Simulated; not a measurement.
The elements of this relaxed trial crystal are hidden behind letters.

```
lattice vectors (Å)
   4.5412   -2.8604    0.0000
   4.5412    2.8604    0.0000
  -3.3822    0.0000    4.8963
fractional positions
X 0.9977 0.9977 0.6825
X 0.0023 0.0023 0.3175
Z 0.3503 0.0110 0.0279
Z 0.0110 0.3503 0.0279
Z 0.2255 0.2255 0.3220
Z 0.6545 0.2025 0.8175
Z 0.2025 0.6545 0.8175
Z 0.6497 0.9890 0.9721
Z 0.9890 0.6497 0.9721
Z 0.7745 0.7745 0.6780
Z 0.3455 0.7975 0.1825
Z 0.7975 0.3455 0.1825
Q 0.3651 0.3651 0.6389
Q 0.6349 0.6349 0.3611
```

All numbers below come from an electronic-structure code, DFT PBE, scalar-relativistic, plane waves, PAW. Plane waves to 420 eV, an 8×8×6 mesh through Γ for the 14-atom cell and 0.10 eV Gaussian smearing; no spin polarisation.

* Space group: C2/m (No. 12)
* Conventional cell: a = 9.082 Å, b = 5.721 Å, c = 5.951 Å, β = 124.6°
* Volume per atom: 9.09 Å³
* Density: 2.46 g/cm³
* Formation energy: +0.16 eV/atom
* Gap on the 8×8×6 mesh of the 14-atom cell: 0 eV (a metal)

Energies are uncorrected and count from the elements' standard states at the same level.

Q: X is a p-block element of period 3, Z is a p-block element of period 2 and Q is a p-block element of period 2. Which elements are they?

A: X = Si, Z = B, Q = C, so the formula is SiB5C. Density times volume gives a mean mass of 2.46 × 9.09/1.6605 = 13.5 u per atom, and this set has 13.4 u. Among the elements that the hints allow, noble gases aside, only these give it. Si is surrounded by 5 B at 2.01–2.02 Å and 1 Si at 2.20 Å; B on a site of symmetry 1 is surrounded by 3 B at 1.74–1.83 Å, 2 B at 1.94–1.98 Å and 1 Si at 2.01 Å; C has 3 B at 1.56 Å; 2 more sites not described.

Symmetry constrained the relaxation, so the result can be a saddle point. Another cell of the same search, in C2/m, lies 139 meV/atom lower, so this cell isn't the stable form at this level.

Wall times with 14 atoms in the input, where recorded: PBE single point (2 runs), 54 to 59 s each; PBE cell relaxation (3 runs), 60 s to 5 min each. They ran on one thread of Intel Xeon at 2.5 GHz (Skylake/Cascade Lake). Launch command: `dft run input.yaml --threads 1 --pin off --max-ram 2560MiB --backend cpu --events-out ev --progress --plain --runs-dir out`. The times give a sense of scale, and aren't a controlled comparison. The hosts were shared with other jobs. The program was a development build.
